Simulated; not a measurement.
Two states of TiCuP$_{2}$

```xyz
16
Lattice="3.4654 -0.0426 -0.0066 -0.2194 17.9634 -0.2301 -0.0120 -0.0445 3.5393" Properties=species:S:1:pos:R:3 pbc="T T T"
Ti    0.7206    2.1403    2.5869
Ti    0.7346   10.9771    2.4694
Ti    2.4982   15.7621    0.6581
Ti    2.5093    6.8584    0.7811
P     0.7333   17.9125    0.6915
P     0.5334    8.9941    0.7740
P     2.4723   -0.0277    2.7083
P     2.6302    8.9237    2.5018
Cu    0.7715    4.4521    0.8019
Cu    0.7701   13.4072    0.7032
Cu    2.4657   13.4417    2.5212
Cu    2.3881    4.4028    2.6237
P     0.6869    5.8815    2.5599
P     0.7033   14.8036    2.3534
P     2.5421   11.9272    0.7488
P     2.4838    2.8989    0.8332
```

Method: r2SCAN, with U_eff = 5.17 eV on Cu d, U_eff = 5.05 eV on Ti d (all-electron-ortho-atomic projectors); PAW, plane waves to 500 eV, 5×1×5 (shifted by 0.5, 0.5, 0 steps) mesh, cold occupations (width 0.1286 eV), atoms fixed.

State A: Ti1 down, Ti2 down, Ti3 down, Ti4 down (collinear spin). State B: Ti1 down, Ti2 down, Ti3 up, Ti4 up (collinear spin).

Task: Which state is lower, and how do they differ?

Result: State A is lower by 4.2 meV an atom at zero smearing. So small a gap isn't resolved on this mesh where a state is a metal.

```json
{"state": "A", "free energy (meV/atom)": "0.0", "largest moment in a small sphere (μB)": "1.18", "net moment (μB/cell)": "3.90", "gap on mesh (eV)": "metal", "pressure (GPa)": "16.6", "largest force (eV/Å)": "2.81"}
{"state": "B", "free energy (meV/atom)": "4.2", "largest moment in a small sphere (μB)": "1.19", "net moment (μB/cell)": "0.07", "gap on mesh (eV)": "metal", "pressure (GPa)": "16.1", "largest force (eV/Å)": "2.71"}
```

Origin: a cell with some sites substituted, so it need not be a known compound. Caveats: the k mesh is coarse if the cell is a metal; atoms or cell far from equilibrium.

Run times: of two timed runs behind this (inputs of 16 atoms), the shorter took 5.4 min of wall time and the longer 6 min, on 2 threads (processor not recorded). The program was a development build.
